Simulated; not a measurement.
Computed with DFT PBE, scalar-relativistic, plane waves, PAW. Cutoff 420 eV, Γ-centred meshes of about 0.25 Å⁻¹ or finer for metals and 0.3 Å⁻¹ for insulators (2π included), Gaussian smearing. No spin polarisation.

These are static total energies at zero pressure.

Compare these two cells of Be2Se, each relaxed at this level.

A. Space group P-4m2 (No. 115), tetragonal, a = 3.462 Å, c = 11.317 Å. Be on a site of symmetry 2mm is surrounded by 2 Se at 2.19 Å and 4 Be at 2.37 Å; around Be on a site of symmetry -4m2 lie 8 Be at 2.37–2.45 Å; Be on a second site of symmetry -4m2 has 8 Be at 2.37–2.45 Å and 2 Se at 2.95 Å; Be on a second site of symmetry 2mm has 4 Se at 2.19–2.20 Å and 12 Be at 3.46–3.64 Å; Se on a site of symmetry 2mm is surrounded by 4 Be at 2.19–2.20 Å; 1 more site not described.

B. Space group P4/nmm (No. 129), tetragonal, a = 3.226 Å, c = 8.444 Å. Around Be on a site of symmetry -4m2 lie 8 Be at 2.28–2.35 Å and 4 Se at 2.90 Å; Be on a site of symmetry 4mm is surrounded by 4 Be at 2.35 Å and 4 Se at 2.39 Å; around Se lie 4 Be at 2.39 Å.

Question: Which is lower in energy, and by how much?

Answer: A is lower, by 0.32 eV/atom. A has space group P-4m2 (No. 115), 15.1 Å³/atom and no gap on its mesh; B has space group P4/nmm (No. 129), 14.6 Å³/atom and no gap. Counting Se atoms around Be (those within 1.25 times the shortest such distance or 1.15 times the sum of covalent radii, 1.27 where that leaves under three; the shortest distance is added where it exceeds 1.18 times the sum of covalent radii; a slash parts the counts of unlike sites), A has Be 2/2 from 3.0 Å/4/8 from 3.8 Å and B has Be 4/4 from 2.9 Å. Both come from trial cells of a structure search.

No dispersion correction is applied, so the spacing and binding between layers, chains or molecules are poorly described (P4/nmm), and this can change margins and order among such cells. A has imaginary phonons (to 305i cm⁻¹), so it is a saddle point at this level. A kick in its own cell came back all the same. Other cells relaxed within their symmetry can be saddle points.

Wall times, where recorded: PBE cell relaxation (2 runs, 6 to 9 atoms), 47 s to 1.8 min each on one thread; PBE phonon run, 18 min on 3 threads. They ran on Arm Neoverse V2. Launch command of the longest: `dft run input.yaml --threads 3 --pin off --max-ram 7680MiB --backend cpu --events-out ev --progress --plain --runs-dir out`. Each time covers all that its run computed. The hosts were shared, so the times are rough. The program was a development build.
